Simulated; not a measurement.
All numbers below come from an electronic-structure code, DFT PBE, scalar-relativistic, plane waves, PAW. Cutoff 420 eV, Γ-centred meshes of about 0.25 Å⁻¹ or finer for metals and 0.3 Å⁻¹ for insulators (2π included), Gaussian smearing. No spin polarisation.

Relaxed structures of B3As4, with energies over the first row. Coordination counts As atoms around B (those within 1.25 times the shortest such distance or 1.15 times the sum of covalent radii, 1.27 where that leaves under three; a slash parts the counts of unlike sites).

| # | form | sites | V (Å³/atom) | coordination | ΔE (meV/atom) |
| --- | --- | --- | --- | --- | --- |
| 1 | P-3m1 | B 2c, 1b; As 2d, 2d | 15.2 | B 3/6 | 0 |
| 2 | R-3m | B 3a, 6c; As 6c, 6c | 16.3 | B 3/6 | 215 |

A further structure, relaxed alike:

Space group P3m1 (No. 156). a = 5.227 Å, b = 5.227 Å, c = 5.551 Å, α = 90.00°, β = 90.00°, γ = 120.00°
```
atom  site  symmetry       x       y       z
   B    3d       .m. 0.2166  0.7834  0.7451
  As    3d       .m. 0.4999  0.5001  0.4361
  As    1a       3m. 0.0000  0.0000  0.9178
```

Question: Where does it fall in the ranking, and at what energy?

Answer: It falls between rows 1 and 2, 182 meV/atom above row 1, with space group P3m1 (No. 156) and 18.8 Å³/atom. Counting As atoms around B, this cell has B 3 and row 1 has B 3/6. This cell holds B–B units of three or more atoms (shortest 1.83 Å) and As–As nets (shortest 2.61 Å); row 1 holds B–B pairs (shortest 1.75 Å) and As–As pairs (shortest 2.54 Å). B is surrounded by 2 B at 1.83 Å and 3 As at 2.18 Å; around As on a site of symmetry m lie 2 B at 2.18 Å and 4 As at 2.61–2.62 Å; around As on a site of symmetry 3m lie 3 B at 2.18 Å.

Even the lowest cell shown lies +0.30 eV/atom against the elements' standard structures at this level. Weakly bound directions are ill-defined at this level, which has no dispersion term (P3m1, R-3m), and this can change margins and order among such cells. In P-3m1, P3m1, R-3m an odd number of electrons in the primitive cell allows no gap without spin; a larger cell or a magnetic state could open one. With atoms moved at random, row 1 (by 119 meV/atom) fell into a lower structure. Row 2 and the further cell had no clear such test and can be saddle points. Some candidate types were left out of the draw beforehand, so a known form may be missing.

Wall-clock times, where recorded: PBE cell relaxation (3 runs, 7 atoms), 56 s to 4.4 min each on one thread; PBE phonon run, 15 min on 3 threads. They ran on Intel Xeon Platinum 8375C (Ice Lake). Launch command of the longest: `dft run input.yaml --threads 3 --pin off --max-ram 7680MiB --backend cpu --events-out ev --progress --plain --runs-dir out`. Each time covers all that its run computed. The hosts were shared, so the times are rough. The program was a development build.
